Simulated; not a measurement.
**4 guesses for MgHgBr3 and where they end**

Computed with DFT PBE, scalar-relativistic, plane waves, PAW. Settings: cutoff 420 eV, Γ-centred meshes spaced at most about 0.3 Å⁻¹, and about 0.25 Å⁻¹ or finer for metals (2π included), Gaussian smearing. No spin polarisation in the final relaxations.

Each guess was relaxed in cell and atoms at zero pressure, within the symmetry of its start. Temperature and zero-point effects are left out. Coordination counts Br atoms around Hg and Mg (those within 1.25 times the shortest such distance or 1.15 times the sum of covalent radii; the shortest distance is added where it is long for a bond).

```csv
guess,made from,start group,V start (Å³/atom),end group,V end (Å³/atom),coordination at the end,gap on mesh (eV),E over the lowest end (meV/atom)
1,NaNiH3 type,Pm-3m,23.8,Pm-3m (cubic perovskite),34.0,"Mg 12 from 3.9 Å, Hg 6",0,487
2,Na3ClO type,Pm-3m,26.3,Pm-3m (cubic perovskite),29.7,"Mg 6, Hg 12 from 3.7 Å",0,0
3,PrBPt3 type,P4mm,28.5,?,?,?,?,?
4,random cell,P-62m,35.5,P-62m,55.2,"Mg 6 from 3.7 Å, Hg 3",0,584
```

Guess 3 as it starts:

```yaml
crystal:
  lattice:
    - [4.82909, 0.00000, 0.00000]
    - [0.00000, 4.82909, 0.00000]
    - [0.00000, 0.00000, 6.10462]
  atoms:
    - { symbol: Mg, position: [0.00000, 0.00000, 0.98389] }
    - { symbol: Hg, position: [0.50000, 0.50000, 0.68722] }
    - { symbol: Br, position: [0.00000, 0.50000, 0.50068] }
    - { symbol: Br, position: [0.50000, 0.50000, 0.10014] }
    - { symbol: Br, position: [0.50000, 0.00000, 0.50068] }
```

Q: Fill in the missing row: what does this guess relax into, and where does it rank?

A: It ends in space group P4mm (No. 99), with a = 5.045 Å, c = 7.978 Å, 40.6 Å³/atom and no gap. It lies 143 meV/atom over the lowest end, above guess 2 and below guess 1. Counting Br atoms around Hg and Mg, this end has Mg 4, Hg 1 and the lowest (guess 2) has Mg 6, Hg 12 from 3.7 Å.

Space group P4mm (No. 99). a = 5.045 Å, b = 5.045 Å, c = 7.978 Å, α = 90.00°, β = 90.00°, γ = 90.00°
| atom | site | symmetry | x | y | z |
| --- | --- | --- | --- | --- | --- |
| Mg | 1a | 4mm | 0.0000 | 0.0000 | 0.3042 |
| Hg | 1b | 4mm | 0.5000 | 0.5000 | 0.6726 |
| Br | 2c | 2mm. | 0.0000 | 0.5000 | 0.3929 |
| Br | 1b | 4mm | 0.5000 | 0.5000 | 0.0100 |

Formation energies are uncorrected and refer to the elements' standard structures at the same level. The references include crystalline Br and crystalline Hg.

Q: Is the lowest end bound against the elements?

A: Yes: its formation energy is −0.74 eV/atom. A negative formation energy is needed for stability but isn't enough: competing phases decide.

Weakly bound directions are ill-defined at this level, which has no dispersion term (P4mm, P-62m), and this can change margins and order among such cells. These runs have no spin–orbit coupling, which can matter for Hg. In Pm-3m at 29.7 Å³/atom, P4mm, Pm-3m at 34.0 Å³/atom, P-62m an odd number of electrons in the primitive cell allows no gap without spin; a larger cell or a magnetic state could open one. A magnetic state wasn't ruled out in cells without spin, among them Pm-3m at 29.7 Å³/atom, P4mm. The reference form of Br is held partly by dispersion forces, which this level lacks. Cells relaxed within their symmetry can be saddle points. A lower structure may well exist outside this small set. Some types were kept out of the candidates beforehand, so the set may lack a known form.

Cost: 4 of the runs behind this (PBE cell relaxation; inputs of 5 atoms) took 26 s to 1.7 min of wall time each, on one thread of Arm Neoverse V2. Launch command: `dft run input.yaml --threads 1 --pin off --max-ram 2560MiB --backend cpu --events-out ev --progress --plain --runs-dir out`. The hosts were shared, so the times are rough. The program was a development build.
